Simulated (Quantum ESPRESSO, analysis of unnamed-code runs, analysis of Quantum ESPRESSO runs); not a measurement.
# Li on a Zn site in ZnO: charge-transition level, PBE (Quantum ESPRESSO), part 2 of 4

Aim: the charge-transition level of the Li on a Zn site in ZnO, to be set beside the measurement. Set-up: PBE, GBRV 1.5 PBE, cutoffs x 0.85, 32-site cell, PBE lattice, k: the single point 1/4 1/4 1/4 then 2x2x2 shifted, started with the impurity moved along one bond, dielectric constants 3.7 and 8.5 (handbook). The model is a cell of 32 host atoms with 1 Zn taken out and 1 Li put in. The level is the Fermi energy at which two charge states have equal formation energy, after a correction for the images of the charge. This set-up takes another basis size than the usual one.

Quantum ESPRESSO 7.5; PBE, GBRV 1.5 PBE, cutoffs x 0.85, 32-site cell, PBE lattice, k: the single point 1/4 1/4 1/4 then 2x2x2 shifted, started with the impurity moved along one bond, dielectric constants 3.7 and 8.5 (handbook).

So far: Set-up; Relaxation, charge 0.

### Step 2. Relaxation, charge 0 (continued)

Level of this step: Quantum ESPRESSO plane-wave DFT, PBE, GBRV 1.5 PBE potentials; relaxation of all atoms of a defect supercell (Quantum ESPRESSO).

Step by step:

```
step  energy less that of the first step (eV)
   0                                   0.0000
   1                                  -0.0793
   2                                  -0.1313
   3                                  -0.1691
   4                                  -0.1917
   5                                  -0.2081
   6                                  -0.2270
   7                                  -0.2533
   8                                  -0.2767
   9                                  -0.2859
  10                                  -0.2912
  11                                  -0.2929
  12                                  -0.2940
  13                                  -0.2954
  14                                  -0.2966
  15                                  -0.2970
  16                                  -0.2974
  17                                  -0.2978
  18                                  -0.2979
```

The atoms that moved most (Å):

```
atom      dx      dy      dz  length
Li14  -0.014  -0.002   0.288   0.288
 O15  -0.012  -0.006  -0.193   0.193
 Zn1  -0.002   0.017   0.065   0.067
Zn29  -0.032  -0.008  -0.056   0.065
Zn22   0.055  -0.018  -0.020   0.061
 Zn5  -0.018   0.023  -0.047   0.056
Zn25  -0.005  -0.006   0.052   0.053
 O12  -0.036   0.010  -0.015   0.041
```

Final coordinates:

```xyz
32
Lattice="6.5529 0.0000 0.0000 -3.2764 5.6750 0.0000 0.0000 0.0000 10.5507" Properties=species:S:1:pos:R:3 pbc="T T T"
Zn   -0.0094    1.9088    2.6818
Zn    1.6490    0.9368   -0.0126
O     1.6291    0.9504    1.9981
O     0.0159    1.8905    4.6454
Zn   -0.0131    1.9335    7.8679
Zn    1.6325    0.9327    5.2573
O     1.6369    0.9546    7.2765
O     0.0107    1.8855    9.9020
Zn   -1.6407    4.7305    2.6717
Zn    0.0174    3.7746   -0.0213
O    -0.0101    3.7902    1.9867
O    -1.6619    4.7389    4.6397
Zn   -1.6271    4.7295    7.8749
Li    0.0053    3.7753    5.3139
O    -0.0068    3.7958    7.2800
O    -1.6315    4.7255    9.9060
Zn    3.2675    1.8986    2.6355
Zn    4.9373    0.9361   -0.0110
O     4.9113    0.9506    1.9982
O     3.2884    1.8828    4.6463
Zn    3.2718    1.8999    7.8933
Zn    4.9572    0.9180    5.2412
O     4.9165    0.9507    7.2696
O     3.2863    1.8861    9.9095
Zn    1.6180    4.7328    2.6782
Zn    3.2902    3.7791   -0.0116
O     3.2678    3.7918    1.9989
O     1.6441    4.7109    4.6437
Zn    1.6022    4.7296    7.8728
Zn    3.2790    3.7914    5.2584
O     3.2737    3.7896    7.2761
O     1.6504    4.7263    9.9041
```

Neighbours of Li14 at the end:

```
atom  distance (Å)
 O15         1.966
  O4         2.000
 O28         2.003
 O12         2.040
 Zn5         3.149
Zn29         3.164
Zn13         3.183
 Zn1         3.227
Zn25         3.235
 Zn9         3.256
Zn30         3.274
 Zn6         3.276
Zn22         3.276
```

Read from the output:

```
total moment                          : 1.0000 μB
integral of the absolute spin density : 1.136 μB
```

From the first step to the last the energy fell by 0.298 eV, and the largest move was 0.29 Å (Li14).

### Step 3. Single point, charge 0

The relaxed structure is kept, and the final numbers are taken at the final level and k-points.

This step: Quantum ESPRESSO plane-wave DFT, PBE, GBRV 1.5 PBE potentials; single point of a defect supercell.

The input, pw.in:

```
&CONTROL
  calculation = 'scf'
  prefix = 'pwscf'
  outdir = './tmp'
  pseudo_dir = './pseudo'
  tprnfor = .true.
  disk_io = 'low'
/
&SYSTEM
  ibrav = 0
  nat = 32
  ntyp = 3
  ecutwfc = 38
  ecutrho = 306
  nbnd = 204
  occupations = 'smearing'
  smearing = 'fd'
  degauss = 0.00073499
  nspin = 2
  starting_magnetization(1) = 0.025
  starting_magnetization(2) = 0.0833
  starting_magnetization(3) = 0.1667
  tot_magnetization = 1
  nosym = .true.
/
&ELECTRONS
  conv_thr = 3d-08
  electron_maxstep = 100
  mixing_beta = 0.3
/
ATOMIC_SPECIES
Zn    65.3800 zn_pbe_v1.uspp.F.UPF
O     15.9990 o_pbe_v1.2.uspp.F.UPF
Li     6.9400 li_pbe_v1.4.uspp.F.UPF
CELL_PARAMETERS angstrom
   6.5528926842    0.0000000000    0.0000000000
  -3.2764463421    5.6749715869    0.0000000000
   0.0000000000    0.0000000000   10.5506706463
ATOMIC_POSITIONS crystal
Zn     0.1667347689    0.3363460204    0.2541822488
Zn     0.3341801954    0.1650674728   -0.0011933773
[... 1 atom line left out ...]
O      0.1689921342    0.3331279272    0.4402948702
Zn     0.1683599498    0.3407069572    0.7457227955
Zn     0.3313050612    0.1643573996    0.4982883678
[... 2 atom lines left out ...]
Zn     0.1664135024    0.8335738043    0.2532276682
[... 2 atom lines left out ...]
O      0.1639121842    0.8350551034    0.4397520815
Zn     0.1684036679    0.8334009982    0.7463860136
Li     0.3334341201    0.6652488173    0.5036576471
O      0.3334034765    0.6688689472    0.6900047779
[... 9 atom lines left out ...]
Zn     0.6639000499    0.8339849239    0.2538386905
[... 2 atom lines left out ...]
O      0.6659577797    0.8301193841    0.4401315394
Zn     0.6612203019    0.8334207121    0.7461865445
[... 2 atom lines left out ...]
O      0.6682700132    0.8328371383    0.9387138233
K_POINTS automatic
2 2 2 1 1 1
```

The input, pp_potential.in:

```
&INPUTPP
  prefix = 'pwscf'
  outdir = './tmp'
  filplot = 'potential.dat'
  plot_num = 11
/
&PLOT
  nfile = 1
  filepp(1) = 'potential.dat'
  iflag = 3
  output_format = 6
  fileout = 'potential.cube'
/
```

The run is started by

```
$ OMP_NUM_THREADS=1 mpirun -n 4 pw.x -nk 2 -in pw.in > pw.out
$ OMP_NUM_THREADS=1 mpirun -n 4 pp.x -in pp_potential.in > pp_potential.out
```

Output:

```text
[banner, memory and clock lines left out]
          URL

     bravais-lattice index     =            0
     lattice parameter (alat)  =      12.3832  a.u.
     unit-cell volume          =    2647.7283 (a.u.)^3
     number of atoms/cell      =           32
     number of atomic types    =            3
     number of electrons       =       399.00 (up: 200.00, down: 199.00)
     number of Kohn-Sham states=          204
     kinetic-energy cutoff     =      38.0000  Ry
     charge density cutoff     =     306.0000  Ry
     scf convergence threshold =      3.0E-08
     mixing beta               =       0.3000
     number of iterations used =            8  plain     mixing
     Exchange-correlation=  SLA  PW   PBX  PBC
                           (   1   4   3   4   0   0   0)

     celldm(1)=  12.383172  celldm(2)=   0.000000  celldm(3)=   0.000000
     celldm(4)=   0.000000  celldm(5)=   0.000000  celldm(6)=   0.000000

     crystal axes: (cart. coord. in units of alat)
               a(1) = (   1.000000   0.000000   0.000000 )
               a(2) = (  -0.500000   0.866025   0.000000 )
               a(3) = (   0.000000   0.000000   1.610078 )

     reciprocal axes: (cart. coord. in units 2 pi/alat)
               b(1) = (  1.000000  0.577350 -0.000000 )
               b(2) = (  0.000000  1.154701  0.000000 )
               b(3) = (  0.000000 -0.000000  0.621088 )

     PseudoPot. # 1 for Zn read from file:
     zn_pbe_v1.uspp.F.UPF
     Pseudo is Ultrasoft, Zval = 20.0
     Generated by new atomic code, or converted to UPF format
     Using radial grid of  943 points,  6 beta functions with:
                l(1) =   0
                l(2) =   0
                l(3) =   1
                l(4) =   1
                l(5) =   2
                l(6) =   2
     Q(r) pseudized with  8 coefficients,  rinner =    1.100   1.100   1.100
                                                       1.100   1.100

     PseudoPot. # 2 for O  read from file:
     o_pbe_v1.2.uspp.F.UPF
     Pseudo is Ultrasoft + core correction, Zval =  6.0
     Generated by new atomic code, or converted to UPF format
     Using radial grid of  737 points,  5 beta functions with:
                l(1) =   0
                l(2) =   0
                l(3) =   1
                l(4) =   1
                l(5) =   2
     Q(r) pseudized with  8 coefficients,  rinner =    0.900   0.900   0.900
                                                       0.900   0.900

     PseudoPot. # 3 for Li read from file:
     li_pbe_v1.4.uspp.F.UPF
     Pseudo is Ultrasoft, Zval =  3.0
     Generated by new atomic code, or converted to UPF format
     Using radial grid of  751 points,  5 beta functions with:
                l(1) =   0
                l(2) =   0
                l(3) =   0
                l(4) =   1
                l(5) =   1
     Q(r) pseudized with 10 coefficients,  rinner =    1.150   1.150   1.150

     atomic species   valence    mass     pseudopotential
     Zn               20.00    65.38000     Zn( 1.00)
     O                 6.00    15.99900     O ( 1.00)
     Li                3.00     6.94000     Li( 1.00)

     Starting magnetic structure
     atomic species   magnetization
     Zn              0.025
     O               0.083
     Li              0.167

     No symmetry found

   Cartesian axes

     site n.     atom                  positions (alat units)
         1        Zn     tau(   1) = (  -0.0014382   0.2912842   0.4092533  )
         2        Zn     tau(   2) = (   0.2516465   0.1429526  -0.0019214  )
         3        O      tau(   3) = (   0.2486096   0.1450389   0.3049163  )
         4        O      tau(   4) = (   0.0024282   0.2884973   0.7089092  )
         5        Zn     tau(   5) = (  -0.0019935   0.2950609   1.2006721  )
         6        Zn     tau(   6) = (   0.2491264   0.1423377   0.8022833  )
         7        O      tau(   7) = (   0.2497980   0.1456786   1.1104227  )
         8        O      tau(   8) = (   0.0016355   0.2877412   1.5110827  )
         9        Zn     tau(   9) = (  -0.2503734   0.7218961   0.4077164  )
        10        Zn     tau(  10) = (   0.0026594   0.5760131  -0.0032453  )
        11        O      tau(  11) = (  -0.0015455   0.5784035   0.3031736  )
        12        O      tau(  12) = (  -0.2536154   0.7231789   0.7080353  )
        13        Zn     tau(  13) = (  -0.2482968   0.7217464   1.2017400  )
        14        Li     tau(  14) = (   0.0008097   0.5761224   0.8109283  )
        15        O      tau(  15) = (  -0.0010310   0.5792575   1.1109618  )
        16        O      tau(  16) = (  -0.2489790   0.7211244   1.5117045  )
        17        Zn     tau(  17) = (   0.4986400   0.2897407   0.4021943  )
        18        Zn     tau(  18) = (   0.7534537   0.1428569  -0.0016846  )
        19        O      tau(  19) = (   0.7494794   0.1450598   0.3049367  )
        20        O      tau(  20) = (   0.5018300   0.2873183   0.7090404  )
        21        Zn     tau(  21) = (   0.4992891   0.2899293   1.2045502  )
        22        Zn     tau(  22) = (   0.7564963   0.1400917   0.7998371  )
        23        O      tau(  23) = (   0.7502846   0.1450841   1.1093799  )
        24        O      tau(  24) = (   0.5015109   0.2878198   1.5122341  )
[...]
Magnetic moment per site  (integrated on atomic sphere of radius R)
     atom   1 (R=0.123)  charge= 17.3559  magn=  0.0155
     atom   2 (R=0.123)  charge= 17.3593  magn=  0.0088
     atom   3 (R=0.123)  charge=  5.3438  magn=  0.0351
     atom   4 (R=0.123)  charge=  5.3368  magn=  0.0885
     atom   5 (R=0.123)  charge= 17.3573  magn=  0.0146
     atom   6 (R=0.123)  charge= 17.3537  magn=  0.0274
     atom   7 (R=0.123)  charge=  5.3501  magn=  0.0386
     atom   8 (R=0.123)  charge=  5.3505  magn=  0.0295
     atom   9 (R=0.123)  charge= 17.3566  magn=  0.0155
     atom  10 (R=0.123)  charge= 17.3588  magn=  0.0100
[...]
atom  28 (R=0.123)  charge=  5.3363  magn=  0.0892
     atom  29 (R=0.123)  charge= 17.3576  magn=  0.0147
     atom  30 (R=0.123)  charge= 17.3538  magn=  0.0276
     atom  31 (R=0.123)  charge=  5.3497  magn=  0.0388
     atom  32 (R=0.123)  charge=  5.3508  magn=  0.0294

     End of self-consistent calculation

 ------ SPIN UP ------------

          k = 0.2500 0.4330 0.1553 ( 10477 PWs)   bands (ev):

  -115.7598-115.7535-115.7532-115.7408-115.7389-115.7370-115.6875-115.6872
  -115.6638-115.6627-115.6626-115.6623-115.6415-115.6368-115.6348 -69.9571
   -69.9533 -69.9517 -69.9516 -69.9482 -69.9444 -69.9442 -69.9428 -69.9423
   -69.9401 -69.9383 -69.9370 -69.9317 -69.9307 -69.9297 -69.9289 -69.9269
   -69.9267 -69.8862 -69.8854 -69.8812 -69.8810 -69.8690 -69.8689 -69.8668
   -69.8649 -69.8634 -69.8603 -69.8585 -69.8575 -69.8556 -69.8492 -69.8452
   -69.8446 -69.8433 -69.8424 -69.8416 -69.8412 -69.8386 -69.8378 -69.8275
   -69.8267 -69.8185 -69.8085 -69.8061 -34.7368  -9.7936  -9.6275  -9.5896
    -9.5662  -9.4672  -9.4264  -9.3936  -9.3343  -9.3224  -9.2980  -9.2701
    -9.2511  -8.9562  -8.9397  -8.8540  -8.7967   1.9106   1.9195   1.9381
     1.9699   1.9866   1.9979   2.0524   2.0907   2.1134   2.1535   2.2074
     2.2258   2.2430   2.2490   2.2899   2.3091   2.3530   2.3598   2.3673
[...]
10.8654  11.7640  12.1813  12.2764

          k = 0.2500 0.4330-0.1553 ( 10477 PWs)   bands (ev):

  -115.7598-115.7535-115.7532-115.7408-115.7389-115.7370-115.6875-115.6872
  -115.6638-115.6627-115.6626-115.6623-115.6415-115.6368-115.6348 -69.9571
[...]
10.8658  11.7635  12.1814  12.2757

          k = 0.2500-0.1443 0.1553 ( 10464 PWs)   bands (ev):

  -115.7598-115.7535-115.7532-115.7408-115.7389-115.7370-115.6875-115.6872
  -115.6638-115.6627-115.6626-115.6623-115.6415-115.6368-115.6348 -69.9571
[...]
9.8972  11.0617  12.4357  12.5772

          k = 0.2500-0.1443-0.1553 ( 10464 PWs)   bands (ev):

  -115.7598-115.7535-115.7532-115.7408-115.7389-115.7370-115.6875-115.6872
  -115.6638-115.6627-115.6626-115.6623-115.6415-115.6368-115.6348 -69.9571
[...]
9.8972  11.0602  12.4401  12.5671

 ------ SPIN DOWN ----------

          k = 0.2500 0.4330 0.1553 ( 10477 PWs)   bands (ev):

  -115.7410-115.7383-115.7338-115.7260-115.7241-115.7203-115.6614-115.6610
  -115.6397-115.6383-115.6368-115.6203-115.6189-115.5914-115.5891 -69.9376
[...]
10.9030  11.8048  12.2086  12.3014

          k = 0.2500 0.4330-0.1553 ( 10477 PWs)   bands (ev):

  -115.7410-115.7383-115.7338-115.7260-115.7241-115.7203-115.6614-115.6610
  -115.6397-115.6383-115.6368-115.6203-115.6189-115.5914-115.5891 -69.9376
[...]
10.9033  11.8044  12.2087  12.3006

          k = 0.2500-0.1443 0.1553 ( 10464 PWs)   bands (ev):

  -115.7410-115.7383-115.7338-115.7260-115.7241-115.7203-115.6614-115.6610
  -115.6397-115.6383-115.6368-115.6203-115.6189-115.5914-115.5891 -69.9376
[...]
9.9245  11.0957  12.4650  12.5941

          k = 0.2500-0.1443-0.1553 ( 10464 PWs)   bands (ev):

  -115.7410-115.7383-115.7338-115.7260-115.7241-115.7203-115.6614-115.6610
  -115.6397-115.6383-115.6368-115.6203-115.6189-115.5914-115.5891 -69.9376
[...]
4.3871   4.4758   4.5584   4.6429   4.8790   5.0162   5.1790   5.3009
     5.4946   5.5401   5.5992   5.7591   5.8398   5.9486   6.0276   6.1373
     6.1952   6.2495   6.3245   6.3748   6.3993   6.5730   6.6213   6.6366
     6.7608   6.7669   6.7895   6.8011   6.8303   6.8704   6.8919   6.9169
     6.9718   7.0860   7.1369   7.2063   7.3570   7.4705   7.6109   7.7260
     9.9244  11.0942  12.4691  12.5845

     the spin up/dw Fermi energies are     8.6768    7.5494 ev

!    total energy              =   -7455.52870998 Ry
     estimated scf accuracy    <       0.00000002 Ry
     smearing contrib. (-TS)   =      -0.00001312 Ry
     internal energy E=F+TS    =   -7455.52869686 Ry

     The total energy is F=E-TS. E is the sum of the following terms:
     one-electron contribution =   -6303.45187812 Ry
     hartree contribution      =    3305.81068224 Ry
     xc contribution           =    -754.34320601 Ry
     ewald contribution        =   -3703.54429496 Ry

     total magnetization       =     1.00 Bohr mag/cell
     absolute magnetization    =     1.16 Bohr mag/cell

     convergence has been achieved in  16 iterations

     Forces acting on atoms (cartesian axes, Ry/au):

     atom    1 type  1   force =     0.00139823    0.00061906    0.00189958
     atom    2 type  1   force =    -0.00170147    0.00039582    0.00333016
     atom    3 type  2   force =     0.00082159    0.00062161   -0.00312362
     atom    4 type  2   force =    -0.00258002   -0.00205997    0.00072011
     atom    5 type  1   force =     0.00357530   -0.00060996    0.00088738
     atom    6 type  1   force =    -0.00244177   -0.00069124   -0.00217037
     atom    7 type  2   force =    -0.00181109    0.00136480    0.00005979
     atom    8 type  2   force =     0.00024394   -0.00032797   -0.00224846
     atom    9 type  1   force =    -0.00053352    0.00057564    0.00489361
     atom   10 type  1   force =    -0.00258994    0.00150622    0.00281872
[...]
atom   28 type  2   force =     0.00008412    0.00406477    0.00040755
     atom   29 type  1   force =     0.00240252   -0.00289864    0.00027577
     atom   30 type  1   force =     0.00004510    0.00259729   -0.00244194
     atom   31 type  2   force =    -0.00226777    0.00034927    0.00065687
     atom   32 type  2   force =     0.00052614    0.00004072   -0.00194009

     Total force =     0.018725     Total SCF correction =     0.000563
```

Numbers from this step:

- total moment: 1.0000 μB
- integral of the absolute spin density: 1.156 μB

(Part 2 of 4 ends here.)

[Logs are printed without paths, hosts, clocks, repeated set-up lines and the standing remarks that a program may print on its own settings, such as how far it seeks lower states.]

[Hosts, paths, dates, database ids (printed as entryN), source tags and the programs' standing remarks are cut or masked in the printed files.]

[For some hosts the program warned that the k-mesh of the response run may be too coarse for force constants and the static dielectric constant; such warnings are not shown here.]
